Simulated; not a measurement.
Computed with DFT PBE, scalar-relativistic, plane waves, PAW. Settings: cutoff 420 eV, Γ-centred meshes spaced at most about 0.3 Å⁻¹, and about 0.25 Å⁻¹ or finer for metals (2π included), Gaussian smearing. No spin polarisation.

Each guess is relaxed in cell and atoms at zero pressure, on a coarse mesh first where it starts far from rest and then on a converged one. The steps can't lower the symmetry of the start, but it can rise. Energies are static (0 K, no zero-point motion).

Two unrelaxed guesses for Zn4SO3:

A.

```cif
data_structure
_symmetry_space_group_name_H-M 'P4/mmm'
_symmetry_Int_Tables_number 123
_cell_length_a 3.3822
_cell_length_b 3.3822
_cell_length_c 9.5663
_cell_angle_alpha 90.000
_cell_angle_beta 90.000
_cell_angle_gamma 90.000
_cell_volume 109.43
loop_
_atom_site_label
_atom_site_type_symbol
_atom_site_symmetry_multiplicity
_atom_site_Wyckoff_symbol
_atom_site_fract_x
_atom_site_fract_y
_atom_site_fract_z
_atom_site_occupancy
Zn1 Zn 2 g 0.00000 0.00000 0.75000 1
Zn2 Zn 1 c 0.50000 0.50000 0.00000 1
Zn3 Zn 1 d 0.50000 0.50000 0.50000 1
S1 S 1 b 0.00000 0.00000 0.50000 1
O1 O 1 a 0.00000 0.00000 0.00000 1
O2 O 2 h 0.50000 0.50000 0.25000 1
```

B.

```cif
data_structure
_symmetry_space_group_name_H-M 'P3m1'
_symmetry_Int_Tables_number 156
_cell_length_a 3.3803
_cell_length_b 3.3803
_cell_length_c 11.0588
_cell_angle_alpha 90.000
_cell_angle_beta 90.000
_cell_angle_gamma 120.000
_cell_volume 109.43
loop_
_atom_site_label
_atom_site_type_symbol
_atom_site_symmetry_multiplicity
_atom_site_Wyckoff_symbol
_atom_site_fract_x
_atom_site_fract_y
_atom_site_fract_z
_atom_site_occupancy
Zn1 Zn 1 c 0.66667 0.33333 0.00000 1
Zn2 Zn 1 c 0.66667 0.33333 0.50000 1
Zn3 Zn 1 a 0.00000 0.00000 0.25000 1
Zn4 Zn 1 a 0.00000 0.00000 0.75000 1
S1 S 1 a 0.00000 0.00000 0.94250 1
O1 O 1 c 0.66667 0.33333 0.19250 1
O2 O 1 c 0.66667 0.33333 0.69250 1
O3 O 1 a 0.00000 0.00000 0.44250 1
```

Task: Which guess leads to the lower structure, and by how much?

Result: B ends lower, by 221 meV/atom. A: P4/mmm at 13.7 Å³/atom → P4/mmm at 12.0 Å³/atom; B: P3m1 at 13.7 Å³/atom → P3m1 at 14.1 Å³/atom. Counting O or S atoms around Zn (for each partner element, those within 1.25 times its shortest distance or 1.15 times the sum of covalent radii, where it is the nearest in units of that sum or under 1.3; a plus sign parts groups by distance over the sum of covalent radii; a slash parts the counts of unlike sites), the end of A has Zn 2+4/4+2 and the end of B has Zn 4. End of A. Conventional cell: a = 3.324 Å, c = 8.692 Å. Zn on a site of symmetry 4mm has 1 O at 1.96 Å, 4 O at 2.35 Å and 1 S at 2.38 Å; S is surrounded by 6 Zn at 2.35–2.38 Å; O on a site of symmetry 4/mmm has 2 Zn at 1.96 Å and 4 Zn at 2.35 Å; 3 more sites not described. End of B. Conventional cell: a = 3.424 Å, c = 11.101 Å. Zn on its first site has 1 O at 1.99 Å and 3 S at 2.25 Å; around S lie 4 Zn at 2.25–2.36 Å; around O on its first site lie 4 Zn at 1.99–2.06 Å; 5 more sites not described.

Ends held by symmetry can be saddle points. Neither end is the lowest form computed: that has S and O ordered on zinc blende sites, space group P-4m2 (No. 115) and lies 26 meV/atom below the better end. Some candidate types were left out of the draw beforehand, so a known form may be missing.
